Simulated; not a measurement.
Computed with an electronic-structure code, DFT PBE, scalar-relativistic, plane waves, PAW. All cells share a 420 eV cutoff and Γ-centred k meshes spaced at most about 0.3 Å⁻¹ (2π included). No spin polarisation.

These are static total energies at zero pressure.

Question: Order these relaxed structures of HfSiO₄ by energy, lowest first, with the energy over the lowest of them.
A.

Space group P-6m2 (No. 187). a = 5.602 Å, b = 5.602 Å, c = 3.195 Å, α = 90.00°, β = 90.00°, γ = 120.00°
```tsv
atom	site	symmetry	x	y	z
Hf	1a	-6m2	0.0000	0.0000	0.0000
Si	1d	-6m2	0.3333	0.6667	0.5000
O	3k	mm2	0.1503	0.8497	0.5000
O	1c	-6m2	0.3333	0.6667	0.0000
```

B.

Space group F222 (No. 22). a = 5.136 Å, b = 7.030 Å, c = 7.745 Å, α = 90.00°, β = 90.00°, γ = 90.00°
```json
{"atom": "Hf", "site": "4d", "symmetry": "222", "x": "0.7500", "y": "0.2500", "z": "0.2500"}
{"atom": "Si", "site": "4b", "symmetry": "222", "x": "0.5000", "y": "0.0000", "z": "0.0000"}
{"atom": "O", "site": "8f", "symmetry": ".2.", "x": "0.5000", "y": "0.2378", "z": "0.0000"}
{"atom": "O", "site": "8g", "symmetry": "..2", "x": "0.5000", "y": "0.0000", "z": "0.2181"}
```

Answer: A (0 meV/atom), B (355 meV/atom). Counting O atoms around Hf and Si (those within 1.25 times the shortest such distance or 1.15 times the sum of covalent radii; a plus sign parts nearer from farther groups): A has Hf 6, Si 2+3; B has Hf 8, Si 4. Both come from invented guesses. The lowest form computed isn't among them: it has the zircon type, space group I4_1/amd (No. 141), 11.1 Å³/atom, is reached from a cell as deposited in COD and lies 0.40 eV/atom below the best shown.

Spin–orbit coupling, which can matter for Hf, is left out. Cells relaxed within their symmetry can be saddle points. Some candidate types were left out of the draw beforehand, so a known form may be missing.
